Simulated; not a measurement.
**HfTe2 and its competing phases**

Level of theory: DFT PBE, scalar-relativistic, plane waves, PAW. Settings: cutoff 420 eV, Γ-centred meshes spaced at most about 0.3 Å⁻¹, and about 0.25 Å⁻¹ or finer for metals (2π included), Gaussian smearing. No spin polarisation.

The zero of energy is the elements' standard structures at the same level; no fitted shifts are applied.

These are static total energies at zero pressure. The k mesh leaves some 4 meV/atom of noise in the energy of each metallic cell. Weakly bound directions are ill-defined at this level, which has no dispersion term (P-3m1), and this can change margins and order among such cells. Spin–orbit coupling, which can matter for Hf and Te, is left out. The reference form of Te is held partly by dispersion forces, which this level lacks.

The competitors are the elements and 6 reference phases of this chemical system (from databases or known types: Hf2Te, Hf2Te3, Hf3Te2, HfTe2, HfTe3, HfTe5), relaxed at the same level; other known phases may be missing.

The candidate was reached from: PrTe2 type. Only a and b repeat, and vacuum parts the sheet from its images along c.

```yaml
crystal:
  periodic: [true, true, false]
  lattice:
    - [3.98178, 0.00000, 0.00000]
    - [-1.99089, 3.44832, 0.00000]
    - [0.00000, 0.00000, 30.26071]
  atoms:
    - { symbol: Hf, position: [0.00000, 0.00000, 0.29741] }
    - { symbol: Te, position: [0.66667, 0.33333, 0.35586] }
    - { symbol: Te, position: [0.33333, 0.66667, 0.23897] }
```

Question: Where does it stand against these competitors?

Answer: Too close to call. Its formation energy is -0.818 eV/atom. The lowest competing phase at this composition is this:

| phase | space group | source | share of atoms | ΔE_f (eV/atom) |
| --- | --- | --- | --- | --- |
| HfTe2 | P-3m1 (No. 164) | Materials Project | 1.0000 | -0.826 |

The candidate lies level with this phase within the noise.
